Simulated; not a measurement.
Level of theory: DFT PBE, scalar-relativistic, plane waves, PAW. All cells share a 420 eV cutoff and Γ-centred k meshes spaced at most about 0.3 Å⁻¹ (about 0.25 or finer for metals, 2π included). Spin is collinear in cells that carry moments; the others ran without spin or lost their moments.

Temperature and zero-point effects are left out.

Problem. Which of these relaxed structures of ReI₄ is the lowest in energy?
A. (parallel moments up to 1.6 μB) Space group Cmmm (No. 65), orthorhombic, a = 9.604 Å, b = 11.420 Å, c = 3.915 Å. Around Re lie 6 I at 2.68–2.76 Å; around I on a site of symmetry 2mm lies 1 Re at 2.68 Å; I on a site of symmetry m2m has 2 Re at 2.76 Å.
B. (no moments) Space group Cmmm (No. 65), orthorhombic, a = 9.411 Å, b = 9.918 Å, c = 4.047 Å. Re is surrounded by 6 I at 2.67–2.73 Å; around I on a site of symmetry 2mm lies 1 Re at 2.67 Å; I on a site of symmetry m2m is surrounded by 2 Re at 2.73 Å.
C. (parallel moments up to 0.5 μB) Space group P-43m (No. 215), cubic, a = 6.643 Å. Around Re lie 4 I at 2.54 Å; around I lies 1 Re at 2.54 Å.

Solution. A. The next of these, B, lies 55 meV/atom higher. Counting I atoms around Re (those within 1.25 times the shortest such distance or 1.15 times the sum of covalent radii): A has Re 6; B has Re 6; C has Re 4. All come from invented guesses. Even the lowest of the cells shown lies +0.10 eV/atom against the elements.

No dispersion correction is applied, so the spacing and binding between layers, chains or molecules are poorly described (Cmmm at 42.9 Å³/atom, Cmmm at 37.8 Å³/atom, P-43m), and this can change margins and order among such cells. These runs have no spin–orbit coupling, which can matter for I and Re. In Cmmm at 37.8 Å³/atom an odd number of electrons in the primitive cell allows no gap without spin; a larger cell or a magnetic state could open one. The magnetic state reached may not be the lowest. Cells relaxed within their symmetry can be saddle points. Some structure types and database cells were kept out of the candidates from the start, so a known form may be missing.
